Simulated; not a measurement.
An ordered 8-atom cell of Sc3BN4 on the wurtzite lattice (P3m1) (it has left that coordination) was put through the program (plane waves). Cell and atoms come from a relaxation with r2SCAN.

The cell given to it:
```
B Sc N
1.0
     3.38772    0.00000    0.00000
    -1.69386    2.93385    0.00000
     0.00000    0.00000   10.09085
B Sc N
1 3 4
Direct
  0.33333 0.66667 0.02222
  0.33333 0.66667 0.48950
  0.66667 0.33333 0.21375
  0.66667 0.33333 0.76608
  0.33333 0.66667 0.16286
  0.33333 0.66667 0.69695
  0.66667 0.33333 0.42258
  0.66667 0.33333 0.97606
```

Abridged output:
```
scf.n_extra_bands = 6 over 28 filled bands (N_el = 56.0): the run solves 34 bands
Crystal: 8 atoms, lattice volume = 100.294 Å³
Basis set: ecut = 420 eV, 1953 PW (Γ)
Bands: 34, of which v1, the nominal top of the filled ones, is band 28 counted from 1 (27 counted from 0)
Symmetry: 6 space group operations
Space group: P3m1 (ITA 156)
k-points: 69 of 576 (time reversal used)
preconditioner: auto → Resta (q_TF=auto, 2.476 Å⁻¹)  ε∞=3.6  [insulator: Δε(μ)=1.655 eV  σ=0.020 eV  ℏωp=26.2 eV]
SCF 1 converged in 8 iterations: F = -8108.281979 eV  dr2 = 5.64e-8
NSCF: frozen V_eff on 93 k-points
Free energy (F): -8108.281979 eV
Fermi energy:    9.127641 eV
--- Forces (eV/Å), atoms counted from 1 ---
  atom   1  B       0.00000      0.00000    -0.23824
  atom   2  Sc      0.00000      0.00000      0.00306
  atom   3  Sc      0.00000      0.00000      0.07245
  atom   4  Sc      0.00000      0.00000      0.00094
  atom   5  N       0.00000      0.00000      0.14282
  atom   6  N       0.00000      0.00000      0.00136
  atom   7  N       0.00000      0.00000      0.01397
  atom   8  N       0.00000      0.00000      0.00367
--- Stress (GPa, compression-positive) ---
        1.503772       0.000000       0.000000
        0.000000       1.503772       0.000000
        0.000000       0.000000       2.157945
  P = ⅓ Tr σ = 1.7218 GPa (17.218 kbar)
--- Band table (eV; the first three rows and the last of 69) ---
  k-point 0: bands = […, 6.9317, 7.1554, 7.1554, 7.7433, 7.8059, 7.8059, 10.0147, 12.6115, 12.6115, 13.0721, …]
  k-point 1: bands = […, 6.9302, 7.1566, 7.1566, 7.6374, 7.8054, 7.8054, 10.0534, 12.6793, 12.6793, 13.0879, …]
  k-point 2: bands = […, 6.9286, 7.1578, 7.1578, 7.5201, 7.8051, 7.8051, 10.0922, 12.7916, 12.7916, 13.0571, …]
  k-point 68: bands = […, 6.7358, 7.3932, 7.3993, 7.5826, 7.6713, 8.1886, 11.2120, 11.4985, 11.8810, 12.3428, …]
```

Q: Which of these blocks stood in the input: relax, gw, phonons, dielectric, magnetization (spin_orbit)?

A: None of them. A single point prints forces and stress when the output block asks for them.

Q: Which k mesh was typed?

A: 12×12×4, Γ-centred. Other answers can fit too; this one was computed.

Q: How were the bands filled?

A: With smearing of width σ = 0.02 eV (Fermi-Dirac in this run).

Q: Which functional?

A: PBE. The compression on the r2SCAN cell fits PBE, which tends to larger cells. The lines shown narrow the functional down without fixing it; this is the one that was run.

Command: `dft run input.yaml --threads 4 --pin off --max-ram 6451MiB --backend cpu --events-out ev --progress --plain --runs-dir out`. It took 3 s on 4 threads of AMD EPYC 9B45 (Zen 5), with other jobs on the host; peak host memory 0.56 GiB.

All values are calculated for a non-magnetic cell, which may be hypothetical.
